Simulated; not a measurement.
Method: DFT PBE, scalar-relativistic, plane waves, PAW. Settings: cutoff 420 eV, Γ-centred meshes spaced at most about 0.3 Å⁻¹, and about 0.25 Å⁻¹ or finer for metals (2π included), Gaussian smearing. Spin is collinear in cells that carry moments; the others ran without spin or lost their moments.

Temperature and zero-point effects are left out.

Compare these two cells of TaV2Se4, each relaxed at this level.

A. (no moments)

```
CELL_PARAMETERS angstrom
3.75806 -5.02821 0.00000
3.75806 5.02821 0.00000
0.00000 0.00000 3.44979
ATOMIC_POSITIONS crystal
Ta 0.00000 0.00000 0.00000
V 0.50000 0.00000 0.50000
V 0.00000 0.50000 0.50000
Se 0.73637 0.73637 0.50000
Se 0.26363 0.26363 0.50000
Se 0.73601 0.26399 0.00000
Se 0.26399 0.73601 0.00000
```

B. (parallel moments up to 1.7 μB, with smaller opposite ones on Ta)

```
CELL_PARAMETERS angstrom
4.47457 0.00000 0.00000
0.00000 4.47457 0.00000
0.00000 0.00000 6.45316
ATOMIC_POSITIONS crystal
V 0.00000 0.00000 0.00000
V 0.50000 0.50000 0.50000
Ta 0.50000 0.50000 0.00000
Se 0.00000 0.50000 0.23831
Se 0.50000 0.00000 0.76169
Se 0.00000 0.50000 0.76169
Se 0.50000 0.00000 0.23831
```

**Question.** Which would you expect to be lower, and how large is the difference?

**Answer.** A is lower, by 76 meV/atom. A has space group Cmmm (No. 65), 18.6 Å³/atom and no gap on its mesh; B has space group P4/mmm (No. 123), 18.5 Å³/atom and no gap. Counting Se atoms around Ta and V (those within 1.25 times the shortest such distance or 1.15 times the sum of covalent radii), A has Ta 6, V 6 and B has Ta 8, V 8. Their magnetic states differ too. In A, around Ta lie 6 Se at 2.63–2.65 Å; V is surrounded by 6 Se at 2.52–2.55 Å; around Se on a site of symmetry 2mm lie 2 V at 2.52 Å and 2 Ta at 2.63 Å; 1 more site not described. In B, around V on its first site lie 8 Se at 2.71 Å and 4 Ta at 3.16 Å; Ta is surrounded by 8 Se at 2.71 Å and 6 V at 3.16–3.23 Å; Se has 2 Ta at 2.71 Å, 4 V at 2.71–2.80 Å, 5 Se at 3.08–3.16 Å and 1 Se at 3.38 Å; 1 more site not described. Both come from invented guesses.

These runs have no spin–orbit coupling, which can matter for Ta. In Cmmm an odd number of electrons in the primitive cell allows no gap without spin; a larger cell or a magnetic state could open one. No Hubbard U is applied to the 3d shell of V. Another magnetic order may lie lower. Cells relaxed within their symmetry can be saddle points.
